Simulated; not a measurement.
# Cu: pressure and energy less free atoms against volume per atom

Results calculated with an electronic-structure code, not measured. Periodic Kohn-Sham DFT of a crystal at fixed atoms; pressure and stress are positive in compression; the energy is the free energy less that of spherical unpolarised free atoms; site moments are those in the method's own spheres, positive along +z.

Cell of the first row (space group P6_3/mmc, No. 194):
```
Cu
1.0
      2.5045     0.0000     0.0000
     -1.2523     2.1690     0.0000
      0.0000     0.0000     4.1417
Cu
2
Direct
  0.33333 0.66667 0.25000
  0.66667 0.33333 0.75000
```

Settings of every row: method all-electron LAPW; functional PBE; relativity scalar; k mesh 17x17x9; filling fermi-dirac; smearing width 0.03 eV; basis error target 0.25 meV/atom; nucleus gaussian.

Atom start moment: 0 on all atoms.

Limits: the cell comes from a prototype or a list of computed structures and needn't be the stable phase.

| row | volume per atom (Å³) | pressure (GPa) | energy less free atoms (eV/atom) |
| --- | --- | --- | --- |
| 1 | 11.249 | 10.019 | -3.7313 |
| 2 | 11.722 | 2.999 | -3.75 |
| 3 | 11.961 | ? | ? |
| 4 | 12.2 | -2.591 | -3.7503 |
| 5 | 12.679 | -7.002 | -3.7357 |

Question: what pressure and energy less free atoms should row 3 give?

Worked fit of pressure. Take u = (V_r/V)^(2/3) − 1 with V_r = 11.961 Å³ an atom, which is twice the finite (Eulerian) strain; such expansions in the strain, on which the Birch-Murnaghan equation of state is built, carry the rest volume and the bulk modulus. The shown rows have u = 0.04176, 0.01355, -0.0131, -0.03812. Least squares give pressure = 0.035 + 210.483 × u + 682.39 × u² GPa; a straight line predicts inner rows, each left out in turn, worse (root mean square 0.69 against 0.031 GPa). The rows lie off it by 0.004, -0.013, 0.014, -0.005 (root mean square 0.01 GPa). The pressure vanishes at u = -0.0002, or V = 11.96 Å³ an atom, and there the bulk modulus at fixed shape and fractions is B = −V dP/dV = (2/3)(1 + u) dP/du = 140 GPa. Letting shape and atoms relax would as a rule lower it, by much in layered, chain or molecular crystals. The withheld row has u = 0, so the fit gives 0.035 + 210.483 × (0) + 682.39 × (0)² = 0.035 GPa.

The calculation gave 0.038 GPa. The fit lies 0.003 GPa (7.9 % of the value, 0.018 % of the column's range) below it; its largest miss of a shown row is 0.014 GPa.

Worked fit of energy less free atoms. Take u = (V_r/V)^(2/3) − 1 with V_r = 11.961 Å³ an atom, which is twice the finite (Eulerian) strain; such expansions in the strain, on which the Birch-Murnaghan equation of state is built, carry the rest volume and the bulk modulus. The shown rows have u = 0.04176, 0.01355, -0.0131, -0.03812. Least squares give energy less free atoms = −3.75223 + 0.0118 × u + 11.708 × u² eV/atom; a straight line predicts inner rows, each left out in turn, worse (root mean square 0.012 against 0.00017 eV/atom). The rows lie off it by 0.0000, -0.0001, 0.0001, 0.0000. Its lowest point lies at u = -0.0005, or V = 11.97 Å³ an atom, and the curvature there gives the bulk modulus at fixed shape and fractions, B = (4/9)(1 + u)² E″(u)/V = 139 GPa. Letting shape and atoms relax would as a rule lower it, by much in layered, chain or molecular crystals. The withheld row has u = 0, so the fit gives −3.75223 + 0.0118 × (0) + 11.708 × (0)² = -3.7522 eV/atom.

The calculation gave -3.7523 eV/atom. The fit lies 0.0001 eV/atom (0.48 % of the column's range) above it, one unit of the last digit.

Timing: 5 timed runs behind this (inputs of 2 atoms) needed 39 to 52 s of wall time each (median 40 s), on one thread of Arm Neoverse V1. Launch command: `dft run input.yaml --threads 1 --pin off --max-ram 2048MiB --backend cpu --events-out ev --progress --plain --runs-dir out`. The hosts were shared, and the program was a development build.
